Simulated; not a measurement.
## KIr3: from a trial structure to a relaxed crystal

Method: DFT PBE, scalar-relativistic, plane waves, PAW. Cutoff 420 eV, Γ-centred k mesh, Gaussian smearing, no spin polarisation in the final step.

The start puts KIr3 on the A15 structure type (Pm-3n, No. 223), with K in place of Si, Ir in place of Cr, at a guessed volume.

```
K Ir
1.0
     5.42168    0.00000    0.00000
     0.00000    5.42168    0.00000
     0.00000    0.00000    5.42168
K Ir
2 6
Direct
  0.00000 0.00000 0.00000
  0.50000 0.50000 0.50000
  0.00000 0.50000 0.25000
  0.00000 0.50000 0.75000
  0.25000 0.00000 0.50000
  0.75000 0.00000 0.50000
  0.50000 0.75000 0.00000
  0.50000 0.25000 0.00000
```

Cell and atoms relax at zero pressure; the relaxation can't lower the symmetry of the start. After a coarse first stage the cell is made exact in the group found at 0.06 Å.

Formation energies are uncorrected and refer to the elements' standard structures at the same level.

(1) What does it relax into?

(2) What are its volume, energy, density and gap?

## Answers

(1) It keeps Pm-3n (No. 223). The result has the A15 structure. Conventional cell: a = 5.203 Å. Around K lie 12 Ir at 2.91 Å; Ir has 2 Ir at 2.60 Å, 4 K at 2.91 Å and 8 Ir at 3.19 Å.

```
K Ir
1.0
     5.20276    0.00000    0.00000
     0.00000    5.20276    0.00000
     0.00000    0.00000    5.20276
K Ir
2 6
Cartesian
  0.0000 0.0000 0.0000
  2.6014 2.6014 2.6014
  0.0000 2.6014 1.3007
  0.0000 2.6014 3.9021
  1.3007 0.0000 2.6014
  3.9021 0.0000 2.6014
  2.6014 3.9021 0.0000
  2.6014 1.3007 0.0000
```

(2) The volume per atom is 17.60 Å³ and the density is 14.52 g/cm³. The energy over the elements is 1.61 eV/atom and the gap on the 8×8×8 mesh is 0 eV (a metal).

The final run used a 8×8×8 mesh on its 8-atom cell and 0.10 eV smearing. For metals, differences of a few meV/atom aren't resolved. Spin–orbit coupling is left out. Symmetry constrained the relaxation, so the result can be a saddle point.

Cost: 3 runs of about 1.9 core-minutes in all, on Arm Neoverse V2 (shared hosts).